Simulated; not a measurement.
## Calculated ⁹¹Zr nuclear quadrupole resonance for ZrP2O7

Cell: a COD entry whose atoms were relaxed with PBE, the cell held.

Space group Pa-3 (No. 205); a = 8.2450 Å.

```csv
site,Wyckoff,site symmetry,x,y,z
Zr,4a,.-3.,0.0000,0.0000,0.0000
P,8c,.3.,0.3895,0.3895,0.3895
O13,24d,1,0.2183,0.4009,0.4505
O37,4b,.-3.,0.5000,0.5000,0.5000
```

One atom of each set is listed.

Method: Kohn–Sham DFT, r2SCAN, plane waves and PAW, scalar-relativistic, 500 eV cutoff, Γ-centred 3×3×3 k-points, Fermi–Dirac smearing 0.02 eV.

⁹¹Zr: I = 5/2, Q = -176.0 mb (year-2017 value). Static lattice, zero field.

**Question.** At which frequencies do the ⁹¹Zr NQR lines lie?

**Answer.** For I = 5/2 and η = 0 the lines are 3|C_Q|/20 and twice that; η pulls their ratio below 2.

| site | atoms | V_zz (10²¹ V/m²) | C_Q (MHz) | η | line frequencies (MHz) |
| --- | --- | --- | --- | --- | --- |
| Zr | 4 | -7.62 | 32.4 | 0.00 | 4.86, 9.73 |

An axis of threefold or higher order runs through Zr, so V_zz lies along it and η is zero.

At this cell the r2SCAN pressure is 8 GPa, so with r2SCAN the cell would grow if it were relaxed. The largest force is 0.6 eV/Å, so the atoms aren't at the calculated equilibrium and relaxing them would move these values. Without spin–orbit coupling (the program notes it for Zr) the gradients can shift by some per cent, and by up to a factor of two, as the program warns. The database positions were far from equilibrium, so the relaxed structure may not be the compound's real one.

Hardware: 1 thread of Arm Neoverse V1 (aarch64; 8 cores open to the job, memory cap 3.0 GiB, no GPU), a shared host with a load of 1.5 a core. Wall time 1.8 min, CPU time 1.8 min, peak memory 2 GiB.
